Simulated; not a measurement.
An input:

```yaml
crystal:
  lattice:
    - [2.7210621424, 0.0, 0.0]
    - [-1.3605310712, 2.3565089406, 0.0]
    - [0.0, 0.0, 4.5516916743]
  atoms:
    - { symbol: Au, position: [0.3333333333, 0.6666666667, 0.25] }
    - { symbol: Au, position: [0.6666666667, 0.3333333333, 0.75] }
hamiltonian:
  xc: lda
  pseudopotentials:
    kind: paw
    paw:
      Au: "pseudopotentials/Au.paw"
basis:
  ecutwfc: 420
  fft_grid_basis: typed
kpoints:
  mp_grid: { grid: [14, 14, 8], shift: [0, 0, 0] }
magnetization:
  spin_polarized: false
scf:
  occupations: { method: fermi_dirac, width: 0.1 }
  lower_state_search: "off"
output:
  stress: true
```

and its output:

```
Warning: the record states the generating functional pbe (its physics header spells it `PBE`), which answers neither for hamiltonian.xc's functional nor for the lda family's — results may be inconsistent (PPs are generated against a specific XC)
Engine: dft, aarch64-unknown-linux-gnu
Pseudopotentials: kind: paw
Pseudopotential: Au, paw, valence charge 19, recommended cutoff 420 eV (normal) 
Functional definition: SPW92
  exchange = slater_x
  correlation = pw_c
Crystal: 2 atoms, lattice volume = 29.186 Å³
Basis set: ecut = 420 eV, 573 PW (Γ)
Bands: 23, of which v1, the nominal top of the filled ones, is band 19 counted from 1 (18 counted from 0)
Symmetry: 24 space group operations
Space group: P63/mmc (ITA 194), of the structure as read, at distance tolerance 3.1e-5 Å
k-points: 120 of 1568
Non-local potential: Au, projectors of the file, l = 0: 3, l = 1: 2, l = 2: 2, l = 3: 1
PAW form: soft (Blöchl's): semilocal exchange-correlation on the pseudo side does not see the compensation charge
PAW frozen core: Au, regenerated for the run's functional, and the local potential with it (the file was generated under x = pbe(κ = 0.804, μ = 0.2195149727645171), c = pbe(β = 0.06672455060314922))
PAW one-centre angular grid: Au, 590 points (default); XC on 64 Gauss nodes
Initial density: superposition of atomic densities (neutral atoms: chi_scale 0, normalization atom), corrected by the library's trained network
Initial wavefunctions: pseudopotential atomic-orbital guess
Functional: x = slater, c = lda
SCF iter   1: F=—  HF=-25729.520156 eV  |F-HF|=—  |Δ(HF+E_count)|=         —  Δρ=9.68e-3  dr2=1.81e-2  ethr=1.77e-3  ⟨swp⟩=4.3  Hψ=10284  notcnv=0
SCF iter   2: F=—  HF=-25729.515998 eV  |F-HF|=—  |Δ(HF+E_count)|=   4.16e-3  Δρ=4.71e-3  dr2=3.71e-3  ethr=4.76e-5  ⟨swp⟩=1.6  Hψ=4468  notcnv=0
SCF iter   3: F=—  HF=-25729.514717 eV  |F-HF|=—  |Δ(HF+E_count)|=   1.28e-3  Δρ=7.06e-4  dr2=4.93e-5  ethr=9.76e-6  ⟨swp⟩=2.0  Hψ=3840  notcnv=0
SCF iter   4: F=—  HF=-25729.514729 eV  |F-HF|=—  |Δ(HF+E_count)|=   1.25e-5  Δρ=8.27e-5  dr2=8.19e-7  ethr=1.30e-7  ⟨swp⟩=2.4  Hψ=4491  notcnv=0
iter 5 did not close the SCF: its close was put off for the readings that it lacked (scf_convergence_deferred on its scf_iter line)
SCF iter   5: F=-25729.514729 eV  HF=-25729.514729 eV  |F-HF|=1.06e-8  |Δ(HF+E_count)|=   3.92e-8  Δρ=1.35e-5  dr2=4.80e-8  ethr=2.15e-9  ⟨swp⟩=2.1  Hψ=4641  notcnv=0
SCF iter   6: F=-25729.514729 eV  HF=-25729.514729 eV  |F-HF|=6.62e-10  |Δ(HF+E_count)|=   2.82e-9  Δρ=2.87e-6  dr2=1.84e-9  ethr=1.26e-10  ⟨swp⟩=1.9  Hψ=8585  notcnv=0
SCF 1 converged in 6 iterations: F = -25729.514729 eV  dr2 = 1.84e-9
SCF converged after 6 iterations
Free energy (F): -25729.514729 eV
Harris-Foulkes:  -25729.514729 eV  (|F-HF|=6.62e-10)
Internal energy: -25729.493620 eV  (E = F + TS)
E sigma→0 (E₀):  -25729.504175 eV
Entropy (-TS):   -0.021109 eV (-10.555 meV/atom)
Fermi energy:    24.970106 eV
--- Per-component energies (eV) ---
  E_band       = -279.402738
  E_kinetic    = 1219.321708
  E_local      = -2956.859260  (includes V_loc(G=0)·N_el)
  E_nonlocal   = 162.424573
  E_hartree    = 1292.827836
  E_xc         = -457.796090
  E_vxc        = -555.752978  (∫ρ·V_xc dr)
  E_paw        = -18847.188334  (= ΣΔE_a)
  E_vpaw       = -734.196355  (= ΣTr[D̂ρ^β])
  E_aug_tail   = 0.002508  (compensation charges beyond the density's cutoff)
  E_ewald      = -6143.271997
  E_core_change = 1.045435  (= ΣΔE_core)
  E_smearing   = -0.021109  (= −TS)
  E_closure    = -0.000000  (closes the sum)
  Σ components = -25729.514729   (vs F -25729.514729, Δ=0.00e0)
--- Stress (GPa, compression-positive) ---
       35.716011       0.000000      -0.000000
        0.000000      35.716011      -0.000000
       -0.000000      -0.000000      34.909762
  P = ⅓ Tr σ = 35.4473 GPa (354.473 kbar)
```

Time and hardware: the run behind this (2 atoms in its input) took 1.8 s of wall time on 2 threads of Arm Neoverse V1. The host was shared with other jobs. The program was a development build.
